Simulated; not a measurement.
All numbers below come from DFT PBE, scalar-relativistic, plane waves, PAW. All cells share a 420 eV cutoff and Γ-centred k meshes spaced about 0.3 Å⁻¹ or finer (0.25 for metals, 2π included). No spin polarisation.

This relaxed Ca3P2 cell comes from a structure search over trial cells.

```yaml
crystal:
  lattice:
    - [4.67547, 0.00000, 0.00000]
    - [-2.33774, 4.04908, 0.00000]
    - [0.00000, 0.00000, 7.03757]
  atoms:
    - { symbol: Ca, position: [0.33333, 0.66667, 0.66003] }
    - { symbol: Ca, position: [0.66667, 0.33333, 0.33997] }
    - { symbol: Ca, position: [0.00000, 0.00000, 0.00000] }
    - { symbol: P, position: [0.66667, 0.33333, 0.77048] }
    - { symbol: P, position: [0.33333, 0.66667, 0.22952] }
```

Task: Is it a true minimum?

Result: As far as tested, yes. The phonons on a 2×2×1 q mesh of the computed 5-atom cell show no imaginary mode. After random moves of the atoms it relaxes back. The optical modes at Γ run from 133 to 269 cm⁻¹ without the long-range field that lifts LO modes in polar insulators, and the highest mode on the mesh lies at 282 cm⁻¹. The cell is of the anti-La2O3 (A sesquioxide) type. Around Ca on a site of symmetry 3m lie 3 P at 2.81 Å, 1 P at 3.03 Å and 6 Ca at 3.52–3.61 Å; Ca on a site of symmetry -3m has 6 P at 3.15 Å and 6 Ca at 3.61 Å; around P lie 3 Ca at 2.81 Å and 4 Ca at 3.03–3.15 Å.

Wall times, where recorded: PBE cell relaxation (5 atoms), 13 s on one thread; PBE phonon run, 62 s on 3 threads. They ran on Intel Xeon 6975P-C (Granite Rapids). Launch command of the longer: `dft run input.yaml --threads 3 --pin off --max-ram 7680MiB --backend cpu --events-out ev --progress --plain --runs-dir out`. Each time covers all that its run computed. The hosts were shared with other jobs. The program was a development build.
